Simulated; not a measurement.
**EuF2 in the MoSi2-type structure**

Method: PBE+U (U_eff = 6 eV on Eu 4f), scalar-relativistic; collinear spin; PAW, 420 eV, Γ-centred 10×10×10 mesh, 0.05 eV Gaussian smearing; PAW files: the program's generated set soft_2.

```
Eu F
1.0
    -1.72272    1.72272    3.73587
     1.72272   -1.72272    3.73587
     1.72272    1.72272   -3.73587
Eu F
1 2
Direct
  0.00000 0.00000 0.00000
  0.34080 0.34080 0.00000
  0.65920 0.65920 0.00000
```

The start was a prototype's sites filled with these elements. The Crystallography Open Database lists the compound in space group Fm-3m, so this is a trial structure.

Magnetic state: ferromagnetic, site spin moments Eu 6.79 μB.

Cell and atoms are those of this level's equilibrium.

The cell has space group I4/mmm (read at 0.01 Å). In it the stress is 0.11, 0.11, 0.08, 0.00, 0.00, 0.00 GPa and the largest force component 0.001 eV/Å. Each change below starts from this cell, without further relaxation. Stress is in GPa, positive in compression, in the order xx, yy, zz, yz, xz, xy; energies are counted from the cell above.

Question: One atom was moved along a Cartesian axis, and these forces appeared. Which atom, and about how far?
```
atom  Fx (eV/Å)      Fy      Fz
 Eu1      0.000   0.004   0.001
  F2      0.000  -0.027  -0.001
  F3      0.000   0.023   0.000
```

Answer: Atom 2 (F) is moved by 0.02 Å along y; the energy changes by 0.3 meV per cell.

Question: What stress follows from an engineering strain of -2 % in xx, atoms carried along?

Answer: 2.83, 0.62, 0.83, 0.00, 0.00, 0.00 GPa; the energy changes by 8.1 meV per cell. The gap on the mesh goes from 2.03 eV to 1.93 eV.
```tsv
atom	Fx (eV/Å)	Fy	Fz
Eu1	0.000	0.000	0.000
F2	0.000	0.000	0.032
F3	0.000	0.000	-0.032
```
The change of the stress over the strain gives a clamped-atom stiffness of about 136 GPa for this component, a secant value that lies under the elastic constant in tension and over it in compression, by several per cent for each per cent of strain.
In a harmonic crystal the energy would rise by V(½Cε² − σ₀ε), with σ₀ the stress of the unstrained cell, = 8.1 meV, which matches.

No spin–orbit coupling, a notable omission for heavy elements. The run wasn't fully tested for a lower electronic state. Site moments are of spin, integrated over atomic spheres.

Time and hardware: 3 timed runs behind this (inputs of 3 atoms) needed 27 to 41 s of wall time each, on 2 threads of Arm Neoverse V2. Launch command: `dft run input.yaml --threads 2 --pin off --max-ram 2662MiB --backend cpu --events-out ev --progress --plain --runs-dir out`. The hosts were shared with other jobs. The program was a development build.
